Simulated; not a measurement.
# A strain series on KH (zincblende): uniaxial along z, other directions held

KH in the zincblende structure, relaxed with r2SCAN in a plane-wave code, then strained (uniaxial along z, other directions held; changes of length per length, axes as in the cell below) with the atoms relaxed again within the symmetry that is left. It is cubic, F-43m (No. 216); a = 6.208 Å in the conventional setting, 29.91 Å³ an atom. K is surrounded by 4 H at 2.69 Å; H is surrounded by 4 K at 2.69 Å. Note: simulated data, non-magnetic, for a generated structure that need not be the stable one.

```xyz
2
Lattice="0.0000 3.1042 3.1042 3.1042 0.0000 3.1042 3.1042 3.1042 0.0000" Properties=species:S:1:pos:R:3 pbc="T T T"
K     0.0000    0.0000    0.0000
H     1.5521    1.5521    1.5521
```

Gaps are the least over each mesh (PBE 8×8×8, r2SCAN 8×8×8, HSE06 6×6×6 when unstrained) and the special points, which keep their unstrained names; stress is the change from the unstrained cell, compression positive.

```
strain (%)  gap, PBE (eV)  gap, r2SCAN (eV)  gap, HSE06 (eV)  edges, HSE06  stress along the strain, r2SCAN (GPa)  energy rise, r2SCAN (meV/atom)
     -5.93          3.694             3.992            4.658         X → L                                  +0.59                             2.9
     -1.76          3.657             3.957            4.613         X → L                                  +0.18                             0.2
      -1.5          3.655             3.955            4.611         X → L                                  +0.16                             0.1
     -1.09          3.652             3.952            4.607         X → L                                  +0.11                             0.0
       0.0          3.645             3.946            4.598         X → L                                   0.00                             0.0
     +4.11          3.584             3.887            4.523         X → L                                  -0.45                             2.0
```

Between zero and the nearest strains the slope of the HSE06 gap against strain is -0.008 eV per percent for negative and -0.018 for positive strain.

The meshes of the hybrids are coarse, so their gaps aren't converged to the digits shown.

Wall-clock times with 2 atoms in the input: PBE single point (6 runs), 0.81 to 3.3 s each; r2SCAN single point (6 runs), 2.5 to 11 s each; HSE06 single point (6 runs), 18 to 84 s each. They ran on 2 to 4 threads (processor not recorded). This isn't a like-for-like benchmark. The program was a development build.
